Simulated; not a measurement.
**Structure search for BeZn2O3**

These are results of DFT PBE, scalar-relativistic, plane waves, PAW, not measurements. All cells share a 420 eV cutoff and Γ-centred k meshes spaced at most about 0.3 Å⁻¹ (2π included). No spin polarisation.

Formation energies are uncorrected and refer to the elements' standard structures at the same level (O₂ as a molecule).

These are static total energies at zero pressure. Only the structures computed here compete, so a lower one can exist. Kohn–Sham gaps at this level usually fall short of measured ones.

Invented guesses were relaxed alike, and ends that match in structure were merged. ΔE counts from the first row. Coordination counts O atoms around Be and Zn (those within 1.25 times the shortest such distance or 1.15 times the sum of covalent radii; a plus sign parts nearer from farther groups). The ends were matched against large subsets of the Crystallography Open Database and the Materials Project, so a missing match doesn't prove that a structure is unreported.

```tsv
#	reached from	type and space group	atoms	Å³/atom	coordination	ΔE (meV/atom)	gap on mesh (eV)	in databases
1	a cell proposed by chemical analogy	Cmc2_1 (No. 36)	12	10.2	Be 4, Zn 4	0	2.07	no match
2	a cell proposed by chemical analogy	Imm2 (No. 44)	6	10.3	Be 4, Zn 4	40	1.72	no match
3	a cell proposed by chemical analogy	P6_3mc (No. 186)	12	10.5	Be 1+3, Zn 4	118	1.56	no match
4	a cell proposed by chemical analogy	P3m1 (No. 156)	6	10.5	Be 1+3, Zn 4	121	1.50	no match
```

The lowest: Space group Cmc2_1 (No. 36), orthorhombic, a = 9.286 Å, b = 5.353 Å, c = 4.924 Å. Around Be lie 4 O at 1.67–1.69 Å; Zn has 4 O at 2.00–2.01 Å; O on a site of symmetry 1 has 1 Be at 1.67 Å and 3 Zn at 2.00–2.01 Å; around O on a site of symmetry m lie 2 Be at 1.67–1.69 Å and 2 Zn at 2.00 Å. Its energy over the elements is −1.834 eV/atom. Whether it is stable depends on the other phases of the system, which aren't compared here. An observed structure of this formula, if there is one, may be missing.

```
CELL_PARAMETERS angstrom
4.64313 -2.67675 0.00000
4.64313 2.67675 0.00000
0.00000 0.00000 4.92376
ATOMIC_POSITIONS crystal
Be 0.84457 0.15543 0.49832
Be 0.15543 0.84457 0.99832
Zn 0.48422 0.83523 0.50017
Zn 0.83523 0.48422 0.00017
Zn 0.51578 0.16477 0.00017
Zn 0.16477 0.51578 0.50017
O 0.83364 0.45915 0.59267
O 0.54085 0.16636 0.59267
O 0.12096 0.87904 0.65679
O 0.45915 0.83364 0.09267
O 0.16636 0.54085 0.09267
O 0.87904 0.12096 0.15679
```

The second: Space group Imm2 (No. 44), orthorhombic, a = 3.025 Å, b = 9.210 Å, c = 4.421 Å. Be is surrounded by 2 O at 1.64 Å and 2 O at 1.76 Å; around Zn lie 4 O at 1.98–1.99 Å; O on a site of symmetry m is surrounded by 1 Be at 1.64 Å and 3 Zn at 1.98–1.99 Å; O on a site of symmetry mm2 has 2 Be at 1.76 Å and 2 Zn at 1.99 Å. Counting O atoms around Be and Zn, the first and the second both have Be 4, Zn 4. Cells relaxed within their symmetry can be saddle points.

```
Be Zn O
1.0
    -1.51235    4.60481    2.21058
     1.51235   -4.60481    2.21058
     1.51235    4.60481   -2.21058
Be Zn O
1 2 3
Direct
  0.00768 0.00768 0.00000
  0.66569 0.00409 0.66160
  0.34248 0.00409 0.33840
  0.06723 0.21512 0.85211
  0.36301 0.21512 0.14789
  0.80390 0.30390 0.50000
```

Some structure types and database cells were kept out of the candidates from the start, so a known form may be missing.
